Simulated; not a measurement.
**From a trial cell to the properties of GeAt2 (space group P-3m1, from a cell of GeI2)**

Level of theory: DFT, LDA, scalar-relativistic, no spin polarisation; plane waves to 600 eV with PAW datasets, Γ-centred 6×6×4 mesh, 0.05 eV Gaussian smearing. The datasets are the program's generated set soft_2.

The structure was built from a prototype; whether the compound forms in it isn't claimed.

Starting cell:

```
Ge At
1.0
     4.59567    0.00000    0.00000
    -2.29783    3.97997    0.00000
     0.00000    0.00000    7.55559
Ge At
1 2
Direct
  0.00000 0.00000 0.00000
  0.33333 0.66667 0.25000
  0.66667 0.33333 0.75000
```

The first steps of the search for zero pressure:

```csv
run,level,k-mesh,kind,V (Å³/atom),P (GPa),gap on the mesh (eV)
1,LDA,6×6×4,fixed cell,46.07,-4.5,1.34
2,LDA,6×6×4,"shape and atoms relaxed, volume fixed",46.07,-0.3,1.34
```

(1) At which volume does LDA reach zero pressure?

Answer:

(1) 35.23 Å³/atom, about 23.5 % under the start.

The steps that followed:

```csv
run,level,k-mesh,kind,V (Å³/atom),P (GPa),E − E(final) (meV/atom),gap on the mesh (eV)
3,LDA,6×6×4,"shape and atoms relaxed, volume fixed",45.88,-0.3,–,1.34
4,LDA,6×6×4,"shape and atoms relaxed, volume fixed",43.59,-0.4,–,1.32
5,LDA,6×6×4,"shape and atoms relaxed, volume fixed",41.41,-0.8,–,1.27
6,LDA,6×6×4,"shape and atoms relaxed, volume fixed",39.34,-1.0,–,1.23
7,LDA,6×6×4,"shape and atoms relaxed, volume fixed",37.37,-0.9,–,1.15
8,LDA,6×6×4,"shape and atoms relaxed, volume fixed",35.50,-0.2,–,1.03
9,LDA,6×6×4,"shape and atoms relaxed, volume fixed",35.09,0.1,–,0.99
10,LDA,6×6×4,"shape and atoms relaxed, volume fixed",35.09,0.1,0.0,0.99
11,LDA,6×6×4,"shape and atoms relaxed, volume fixed",35.23,0.0,0.0,1.00
```

The cell is relaxed to zero pressure at this level.

The final structure (symmetry read at 0.01 Å). The structure is trigonal, space group P-3m1 (No. 164). Conventional cell: a = 4.246 Å, b = 4.246 Å, c = 6.770 Å, α = 90.00°, β = 90.00°, γ = 120.00°. Ge (site symmetry -3m) is surrounded by 6 At at 3.04 Å. At (site symmetry 3m) has 3 Ge at 3.04 Å as nearest neighbours. (Shells end 15 % past the nearest neighbour.)

| atom | site | symmetry | x | y | z |
| --- | --- | --- | --- | --- | --- |
| Ge | 1a | -3m. | 0.0000 | 0.0000 | 0.0000 |
| At | 2d | 3m. | 0.3333 | 0.6667 | 0.2644 |

At the final geometry the gap, band path included, is 1.00 eV. Against the elements' standard states, run alike and uncorrected, the formation energy is -0.19 eV/atom. The runs in the table took roughly 13 core-minutes.

**Reading the result.**

Within 0.6 eV of the edges the projected states are 80 % At 6p at the top of the valence band and 74 % Ge 4p at the bottom of the conduction band. Spin–orbit coupling, left out here, shifts 6p levels by as much as this gap and could close it. Crossing the gap moves an electron from the anion's filled p shell to the metal's empty orbitals, as in polar semiconductors.

Kohn–Sham gaps of semilocal functionals lie under measured ones, often by a third or more. Scalar-relativistic only: spin–orbit splittings of the heavy atoms' levels are missing. The cutoff lies a little under the one recommended for one of the datasets.
